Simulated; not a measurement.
## Is this MgZnO₂ stable against decomposition?

Theory: DFT PBE, scalar-relativistic, plane waves, PAW. All cells share a 420 eV cutoff and Γ-centred k meshes spaced at most about 0.3 Å⁻¹ (2π included). No spin polarisation.

Formation energies are uncorrected and refer to the elements' standard structures at the same level (O₂ as a molecule).

Temperature and zero-point effects are left out. Weakly bound directions are ill-defined at this level, which has no dispersion term (MgZnO2 P4/mmm).

The competitors are the elements and 18 reference phases of this chemical system (from databases or known types, among them Mg15Zn, Mg2Zn, Mg2Zn11, Mg2ZnO3, Mg3Zn, Mg3ZnO4, Mg5Zn, MgO), relaxed at the same level; some compounds that the Crystallography Open Database lists (Mg21Zn25, Mg4Zn7) aren't among them, so the margin is a lower bound.

The candidate was reached from: random cell.

Space group P4/mmm (No. 123). a = 5.399 Å, b = 5.399 Å, c = 7.050 Å, α = 90.00°, β = 90.00°, γ = 90.00°
```tsv
atom	site	symmetry	x	y	z
Mg	1a	4/mmm	0.0000	0.0000	0.0000
Zn	1b	4/mmm	0.0000	0.0000	0.5000
O	2g	4mm	0.0000	0.0000	0.2537
```

**Question.** Into what would it decompose?

**Answer.** Its formation energy is -1.109 eV/atom. The lowest competing mixture at this composition is this:

```csv
phase,space group,source,share of atoms,ΔE_f (eV/atom)
MgO,Fm-3m (No. 225),Materials Project,0.5000,-2.685
ZnO,P6_3mc (No. 186),COD,0.5000,-1.424
```

The mixture lies at -2.054 eV/atom, and the candidate lies at least 0.94 eV/atom above it (0.95 eV/atom from unrounded values). The candidate matches no cell in the subsets of the Crystallography Open Database and the Materials Project at hand. The margin is far too high for a likely synthesis.
